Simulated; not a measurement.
Level of theory: DFT PBE, scalar-relativistic, plane waves, PAW. All cells share a 420 eV cutoff and Γ-centred k meshes spaced at most about 0.3 Å⁻¹ (about 0.25 or finer for metals, 2π included). No spin polarisation in the final relaxations.

All energies are static (0 K, no zero-point motion).

Compare these two cells of Mo₅Ru, each relaxed at this level.

A.

Space group P-6m2 (No. 187). a = 2.763 Å, b = 2.763 Å, c = 14.210 Å, α = 90.00°, β = 90.00°, γ = 120.00°
```csv
atom,site,symmetry,x,y,z
Mo,2g,3m.,0.0000,0.0000,0.8281
Mo,1c,-6m2,0.3333,0.6667,0.0000
Mo,2h,3m.,0.3333,0.6667,0.3445
Ru,1b,-6m2,0.0000,0.0000,0.5000
```

B.

Space group P4/mmm (No. 123). a = 2.694 Å, b = 2.694 Å, c = 13.008 Å, α = 90.00°, β = 90.00°, γ = 90.00°
| atom | site | symmetry | x | y | z |
| --- | --- | --- | --- | --- | --- |
| Mo | 2g | 4mm | 0.0000 | 0.0000 | 0.6490 |
| Mo | 2h | 4mm | 0.5000 | 0.5000 | 0.8238 |
| Mo | 1a | 4/mmm | 0.0000 | 0.0000 | 0.0000 |
| Ru | 1d | 4/mmm | 0.5000 | 0.5000 | 0.5000 |

Problem. Which would you expect to be lower, and how large is the difference?

Solution. B is lower, by 72 meV/atom. A has Mo and Ru ordered on hcp sites, space group P-6m2 (No. 187), 15.7 Å³/atom and no gap on its mesh; B has Mo and Ru ordered on fcc sites, space group P4/mmm (No. 123), 15.7 Å³/atom and no gap. Counting all near atoms (those within 1.25 times the shortest distance at each site; a plus sign parts nearer from farther groups; a slash parts the counts of unlike sites), A has Mo 12, Ru 12 and B has Mo 12/4+8, Ru 12. Even the lower one lies +0.24 eV/atom against the reference forms of the elements (uncorrected), so neither is stable at this level. In A, Mo on a site of symmetry 3m is surrounded by 12 Mo at 2.76–2.93 Å; around Mo on a site of symmetry -6m2 lie 12 Mo at 2.76–2.92 Å; Ru is surrounded by 6 Mo at 2.73 Å and 6 Ru at 2.76 Å; 1 more site not described. In B, Mo on a site of symmetry 4mm has 4 Mo at 2.69 Å, 4 Ru at 2.72 Å and 4 Mo at 2.97 Å; around Mo on a second site of symmetry 4mm lie 4 Mo at 2.69 Å and 8 Mo at 2.97–2.98 Å; around Ru lie 4 Ru at 2.69 Å and 8 Mo at 2.72 Å; 1 more site not described. Both come from invented guesses.

Cells relaxed within their symmetry can be saddle points.

Of two of the runs behind this (PBE cell relaxation; inputs of 6 atoms), the shorter took 4.7 min of wall time and the longer 8 min, on one thread of AMD EPYC (Zen 3). Launch command: `dft run input.yaml --threads 1 --pin off --max-ram 2560MiB --backend cpu --events-out ev --progress --plain --runs-dir out`. The hosts were shared, so the times are rough. The program was a development build.
